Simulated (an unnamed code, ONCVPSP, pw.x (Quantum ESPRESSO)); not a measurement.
# Equation-of-state test of one ONCV potential (W)

| Quantity | Value |
| --- | --- |
| Element | W |
| Generator | ONCVPSP 4.0.1.1 (patched build) |
| Type | optimised norm-conserving Vanderbilt (ONCV) |
| Functional | PBE |
| Relativity | scalar-relativistic |
| Frozen core | [Kr] 4d10 4f14 |
| Valence charge | 14 |
| Reference configuration | 5s2 5p6 5d4 6s2 |
| Partial waves | 5s+6s: rc 1.65 bohr, ncon 4, nbas 7, qcut 8.5 1/bohr, 2 projectors; 5p: rc 1.55 bohr, ncon 4, nbas 9, qcut 7.6 1/bohr, 2 projectors, debl 1.1 Ha; 5d: rc 2.00 bohr, ncon 4, nbas 9, qcut 9.4 1/bohr, 2 projectors, debl 1.3 Ha |
| Local potential | polynomial inside 1.35 bohr (lpopt 5, dvloc0 1 Ha) |
| Core correction | polynomial model core, fcfact 0.4 |

In the p channel the program set the typed energies aside and used -1.588, 0.250 Ha.

Atomic tests: cutoffs needed: 24 Ha and 28 Ha (the cutoffs (Ha) at which the residual kinetic energy of the hardest occupied pseudo-wave falls to 1 and 0.1 mHa per electron); ghost test: no bound ghost flagged; GHOST(+) flagged for s at 306.7 eV; configuration tests: 1 of 4 tests not solved or not reliable.

Crystal test: fcc W in pw.x 7.5, no spin, 14³ k-points, Fermi–Dirac smearing 0.01 Ry, cutoffs 65/260 Ry. The reference is all-electron LAPW (unnamed code) with the same functional, mesh and smearing; V0 and B0 come from Birch–Murnaghan fits to the pressures at five volumes. Errors are pseudo minus all-electron; Δ is the rms difference of the E(V) curves that follow from these fits, minima aligned, over ±6 % about the mean V0. Mesh and smearing are coarse, so the numbers serve the comparison and aren't converged zero-temperature values; the lattice is a test structure that the element need not adopt.

| V (Å³/atom) | P all-electron (GPa) | P pseudo (GPa) |
| --- | --- | --- |
| 15.654 | 15.90 | 12.52 |
| 16.066 | 7.42 | 4.32 |
| 16.478 | -0.06 | -2.87 |
| 16.890 | -6.66 | -9.21 |
| 17.302 | -12.47 | -14.82 |

All-electron: a0 = 4.039 Å (V0 = 16.47 Å³/atom), B0 = 280.9 GPa.

Pseudopotential: mean pressure error (GPa): -2.84; a0 (Å): 4.025; a0 error (%): -0.34; B0 error (%): +0.4; Δ (meV/atom): 10.3. Atomic configuration tests: 1 of 4 tests not solved or not reliable.

Problem. At the middle volume, how do free energy and pressure move when the wave cutoff is lowered (ecutrho kept at four times it)?

Solution.

```csv
cutoff (Ry),shift of F (meV/atom),shift of P (GPa)
29,+4041.2,-99.75
39,+833.3,-38.63
52,+35.1,-3.93
```

The run at the middle volume (104 k-points, 7 iterations) took about 10 s on one core of a shared host (Intel(R) Xeon(R) 6975P-C, 192 threads, 756 GiB, load 71).
